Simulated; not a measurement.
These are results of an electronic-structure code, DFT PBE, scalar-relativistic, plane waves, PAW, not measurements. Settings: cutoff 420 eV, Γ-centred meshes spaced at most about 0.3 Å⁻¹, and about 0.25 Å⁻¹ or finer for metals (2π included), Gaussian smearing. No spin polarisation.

Each guess is relaxed in cell and atoms at zero pressure, on a coarse mesh first where it starts far from rest and then on a converged one. The steps can't lower the symmetry of the start, but it can rise. Energies are static (0 K, no zero-point motion).

Two unrelaxed guesses for ScSiS₃:

A.

```
CELL_PARAMETERS angstrom
3.88709 0.00000 0.00000
0.00000 3.88709 0.00000
0.00000 0.00000 8.22174
ATOMIC_POSITIONS crystal
Sc 0.50000 0.50000 0.50000
Si 0.00000 0.00000 0.50000
S 0.00000 0.00000 0.00000
S 0.50000 0.50000 0.73615
S 0.50000 0.50000 0.26385
```

B.

```
CELL_PARAMETERS angstrom
4.20367 0.00000 0.00000
-2.10184 3.64049 0.00000
0.00000 0.00000 7.98572
ATOMIC_POSITIONS crystal
Sc 0.33333 0.66667 0.42942
Si 0.33333 0.66667 0.70320
S 0.17419 0.82581 0.99238
S 0.17419 0.34838 0.99238
S 0.65162 0.82581 0.99238
```

Task: Where do they end, and which end is lower?

Result: B ends lower, by 1.04 eV/atom. A: P4/mmm at 24.8 Å³/atom → P4/mmm at 20.8 Å³/atom; B: P3m1 at 24.4 Å³/atom → P3m1 at 44.7 Å³/atom. The shortest distance is 2.45 Å (Sc–S) in the end of A and 2.21 Å (Si–S) in the end of B. End of A. Conventional cell: a = 3.691 Å, c = 7.637 Å. Sc has 2 S at 2.45 Å and 4 Si at 2.61 Å; Si is surrounded by 4 Sc at 2.61 Å; around S on a site of symmetry 4/mmm lie 8 S at 2.95 Å (long against covalent radii, as for large ions); 1 more site not described. End of B. Conventional cell: a = 6.845 Å, c = 5.510 Å. Sc has 3 S at 2.43 Å, 1 Si at 2.66 Å and 1 Si at 2.85 Å; Si has 3 S at 2.21 Å, 1 Sc at 2.66 Å and 1 Sc at 2.85 Å; S is surrounded by 1 Si at 2.21 Å and 1 Sc at 2.43 Å.

Ends held by symmetry can be saddle points. Neither end is the lowest form computed: that has space group P4mm (No. 99) and lies 0.38 eV/atom below the better end. No dispersion correction is applied, so the spacing and binding between layers, chains or molecules are poorly described (P3m1, P4/mmm), and this can change margins and order among such cells. In P3m1, P4/mmm an odd number of electrons in the primitive cell allows no gap without spin; a larger cell or a magnetic state could open one. A magnetic state wasn't ruled out in cells without spin, among them P3m1, P4/mmm. Some types were kept out of the candidates beforehand, so the set may lack a known form.
